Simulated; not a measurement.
The calculation used DFT PBE, scalar-relativistic, plane waves, PAW. All cells share a 420 eV cutoff and Γ-centred k meshes spaced at most about 0.3 Å⁻¹ (about 0.25 or finer for metals, 2π included). Spin is collinear.

All energies are static (0 K, no zero-point motion).

Question: Order these relaxed structures of Mg3TiN by energy, lowest first, with the energy over the lowest of them.
A.
(parallel moments up to 0.9 μB)
```cif
data_structure
_symmetry_space_group_name_H-M 'Pm-3m'
_symmetry_Int_Tables_number 221
_cell_length_a 4.3718
_cell_length_b 4.3718
_cell_length_c 4.3718
_cell_angle_alpha 90.000
_cell_angle_beta 90.000
_cell_angle_gamma 90.000
_cell_volume 83.56
loop_
_atom_site_label
_atom_site_type_symbol
_atom_site_symmetry_multiplicity
_atom_site_Wyckoff_symbol
_atom_site_fract_x
_atom_site_fract_y
_atom_site_fract_z
_atom_site_occupancy
Mg1 Mg 3 d 0.00000 0.00000 0.50000 1
Ti1 Ti 1 b 0.50000 0.50000 0.50000 1
N1 N 1 a 0.00000 0.00000 0.00000 1
```

B.
(parallel moments up to 1.5 μB)
```cif
data_structure
_symmetry_space_group_name_H-M 'P4/mmm'
_symmetry_Int_Tables_number 123
_cell_length_a 3.8608
_cell_length_b 3.8608
_cell_length_c 9.5955
_cell_angle_alpha 90.000
_cell_angle_beta 90.000
_cell_angle_gamma 90.000
_cell_volume 143.03
loop_
_atom_site_label
_atom_site_type_symbol
_atom_site_symmetry_multiplicity
_atom_site_Wyckoff_symbol
_atom_site_fract_x
_atom_site_fract_y
_atom_site_fract_z
_atom_site_occupancy
Mg1 Mg 1 c 0.50000 0.50000 0.00000 1
Mg2 Mg 2 g 0.00000 0.00000 0.70179 1
Ti1 Ti 1 a 0.00000 0.00000 0.00000 1
N1 N 1 b 0.00000 0.00000 0.50000 1
```

Answer: A (0 meV/atom), B (942 meV/atom). Forms: A antiperovskite type, Pm-3m; B P4/mmm. Counting Mg or Ti atoms around N (for each partner element, those within 1.25 times its shortest distance or 1.15 times the sum of covalent radii, where it is the nearest in units of that sum or under 1.3): A has N 6; B has N 2. Both come from invented guesses. Even the lowest of the cells shown lies +0.15 eV/atom against the elements.

Another magnetic order may lie lower. Cells relaxed within their symmetry can be saddle points. Some candidate types were left out of the draw beforehand, so a known form may be missing.
